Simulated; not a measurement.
## ZnSe: the change of pressure with volume per atom

Periodic Kohn-Sham DFT of a crystal at fixed atoms; pressure and stress are positive in compression; the energy is the free energy less that of spherical unpolarised free atoms; site moments are those in the method's own spheres, positive along +z. The results are calculated, by an electronic-structure code.

Cell of the first row (space group Fm-3m, No. 225):
```
ZnSe
1.0
      0.0000     2.6293     2.6293
      2.6293     0.0000     2.6293
      2.6293     2.6293     0.0000
Zn Se
1 1
Direct
  0.00000 0.00000 0.00000
  0.50000 0.50000 0.50000
```

Settings of every row: method frozen-core PAW; functional PBE; relativity scalar; k mesh 13x13x13; filling fermi-dirac; smearing width 0.08 eV; wave cutoff 420 eV; paw set soft_2.

Atom start moment: 0 on all atoms.

Limits: the cell comes from a prototype or a list of computed structures and needn't be the stable phase.

```
row  volume per atom (Å³)  pressure (GPa)
  1                18.177           5.023
  2                18.747           2.347
  3                19.327           0.048
  4                19.907               ?
  5                20.486          -3.532
```

Question: what pressure should row 4 give?

Worked fit of pressure. Take u = (V_r/V)^(2/3) − 1 with V_r = 19.037 Å³ an atom, which is twice the finite (Eulerian) strain; such expansions in the strain, on which the Birch-Murnaghan equation of state is built, carry the rest volume and the bulk modulus. The shown rows have u = 0.0313, 0.01029, -0.01003, -0.04773. Least squares give pressure = 1.1499 + 113.538 × u + 323.97 × u² GPa; a straight line predicts inner rows, each left out in turn, worse (root mean square 0.32 against 0.011 GPa). The rows lie off it by 0.002, -0.006, 0.004, -0.001 (root mean square 0.0038 GPa). The pressure vanishes at u = -0.0104, or V = 19.34 Å³ an atom, and there the bulk modulus at fixed shape and fractions is B = −V dP/dV = (2/3)(1 + u) dP/du = 70.4 GPa. The withheld row has u = -0.02935, so the fit gives 1.1499 + 113.538 × (-0.02935) + 323.97 × (-0.02935)² = -1.903 GPa.

The calculation gave -1.894 GPa. The fit lies 0.009 GPa (0.11 % of the column's range) below it; its largest miss of a shown row is 0.006 GPa.

Timing: 5 timed runs behind this (inputs of 2 atoms) took 5.3 to 22 s of wall time each (median 6.1 s), on one thread (processor not recorded). Launch command: `dft run input.yaml --threads 1 --pin off --max-ram 2048MiB --backend cpu --events-out ev --progress --plain --runs-dir out`. The program was a development build.
